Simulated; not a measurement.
input.yaml

```yaml
crystal:
  lattice:
    - [-3.2887443468, 3.2870588215, 1.338811311]
    - [3.2870588215, -3.2887443468, 1.338811311]
    - [1.6814248149, 1.6814248149, -1.3418983537]
  atoms:
    - { symbol: Pd, position: [0.9999704589, 2.95411e-05, 0.0] }
    - { symbol: Pd, position: [0.7500295411, 0.2499704589, 0.5] }
hamiltonian:
  xc: pbesol
  pseudopotentials:
    kind: paw
    paw:
      Pd: "pseudopotentials/Pd.paw"
basis:
  ecutwfc: 420
  fft_grid_basis: typed
kpoints:
  mp_grid: { grid: [23, 23, 22], shift: [0, 0, 0] }
magnetization:
  spin_polarized: false
scf:
  occupations: { method: fermi_dirac, width: 0.1 }
```

and its output:

```
Warning: the record states the generating functional pbe (its physics header spells it `PBE`), which answers neither for hamiltonian.xc's functional nor for the pbesol family's — results may be inconsistent (PPs are generated against a specific XC)
Engine: dft, x86_64-unknown-linux-gnu
Pseudopotentials: kind: paw
Pseudopotential: Pd, paw, valence charge 18, recommended cutoff 420 eV (normal) 
Functional definition: PBEsol
  exchange = pbesol_x
  correlation = pbesol_c
Crystal: 2 atoms, lattice volume = 29.591 Å³
Basis set: ecut = 420 eV, 581 PW (Γ)
Bands: 22, of which v1, the nominal top of the filled ones, is band 18 counted from 1 (17 counted from 0)
Symmetry: 4 space group operations
Space group: C2/c (ITA 15), of the structure as read, at distance tolerance 3.1e-5 Å
k-points: 3048 of 11638
Non-local potential: Pd, projectors of the file, l = 0: 2, l = 1: 2, l = 2: 2, l = 3: 1
PAW form: soft (Blöchl's): semilocal exchange-correlation on the pseudo side does not see the compensation charge
PAW frozen core: Pd, regenerated for the run's functional, and the local potential with it (the file was generated under x = pbe(κ = 0.804, μ = 0.2195149727645171), c = pbe(β = 0.06672455060314922))
PAW one-centre angular grid: Pd, 590 points (default); XC on 64 Gauss nodes
Initial density: superposition of atomic densities (neutral atoms: chi_scale 0, normalization atom), corrected by the library's trained network
Initial wavefunctions: pseudopotential atomic-orbital guess
Functional: x = pbesol(κ = 0.804, μ = 0.12345679012345678), c = pbesol(β = 0.046)
SCF iter   1: F=—  HF=-13813.204134 eV  |F-HF|=—  |Δ(HF+E_count)|=         —  Δρ=1.10e-2  dr2=2.71e-2  ethr=1.77e-3  ⟨swp⟩=5.0  Hψ=303156  notcnv=0
SCF iter   2: F=—  HF=-13813.198028 eV  |F-HF|=—  |Δ(HF+E_count)|=   6.11e-3  Δρ=4.30e-3  dr2=4.07e-3  ethr=7.53e-5  ⟨swp⟩=1.2  Hψ=97222  notcnv=0
SCF iter   3: F=—  HF=-13813.196974 eV  |F-HF|=—  |Δ(HF+E_count)|=   1.05e-3  Δρ=7.76e-4  dr2=1.02e-4  ethr=1.13e-5  ⟨swp⟩=2.2  Hψ=90972  notcnv=0
SCF iter   4: F=—  HF=-13813.196959 eV  |F-HF|=—  |Δ(HF+E_count)|=   1.51e-5  Δρ=1.30e-4  dr2=2.38e-6  ethr=2.83e-7  ⟨swp⟩=2.2  Hψ=90125  notcnv=0
SCF iter   5: F=—  HF=-13813.196961 eV  |F-HF|=—  |Δ(HF+E_count)|=   1.93e-6  Δρ=2.62e-5  dr2=1.69e-7  ethr=6.60e-9  ⟨swp⟩=2.2  Hψ=119277  notcnv=0
SCF iter   6: F=-13813.196961 eV  HF=-13813.196961 eV  |F-HF|=2.87e-9  |Δ(HF+E_count)|=   1.90e-9  Δρ=7.07e-6  dr2=9.88e-9  ethr=2.78e-10  ⟨swp⟩=2.0  Hψ=134036  notcnv=0
SCF 1 converged in 6 iterations: F = -13813.196961 eV  dr2 = 9.88e-9
SCF converged after 6 iterations
Free energy (F): -13813.196961 eV
Harris-Foulkes:  -13813.196961 eV  (|F-HF|=2.87e-9)
Internal energy: -13813.079778 eV  (E = F + TS)
E sigma→0 (E₀):  -13813.138370 eV
Entropy (-TS):   -0.117183 eV (-58.592 meV/atom)
Fermi energy:    19.602659 eV
--- Per-component energies (eV) ---
  E_band       = -280.934468
  E_kinetic    = 1027.254370
  E_local      = -3520.846291  (includes V_loc(G=0)·N_el)
  E_nonlocal   = 438.599975
  E_hartree    = 1427.836604
  E_xc         = -335.408008
  E_vxc        = -422.405180  (∫ρ·V_xc dr)
  E_paw        = -7369.674669  (= ΣΔE_a)
  E_vpaw       = -659.215351  (= ΣTr[D̂ρ^β])
  E_aug_tail   = 0.000451  (compensation charges beyond the density's cutoff)
  E_ewald      = -5481.447259
  E_core_change = 0.605048  (= ΣΔE_core)
  E_smearing   = -0.117183  (= −TS)
  E_closure    = -0.000000  (closes the sum)
  Σ components = -13813.196961   (vs F -13813.196961, Δ=0.00e0)
```

Launched by

```sh
dft run input.yaml --threads 2 --pin off --max-ram 5120MiB --backend cpu --events-out ev --progress --plain --runs-dir out
```

On 2 threads of Intel(R) Xeon(R) Platinum 8559C (Emerald Rapids) (shared host) this took about 41 s of wall time and 79 s of CPU time.
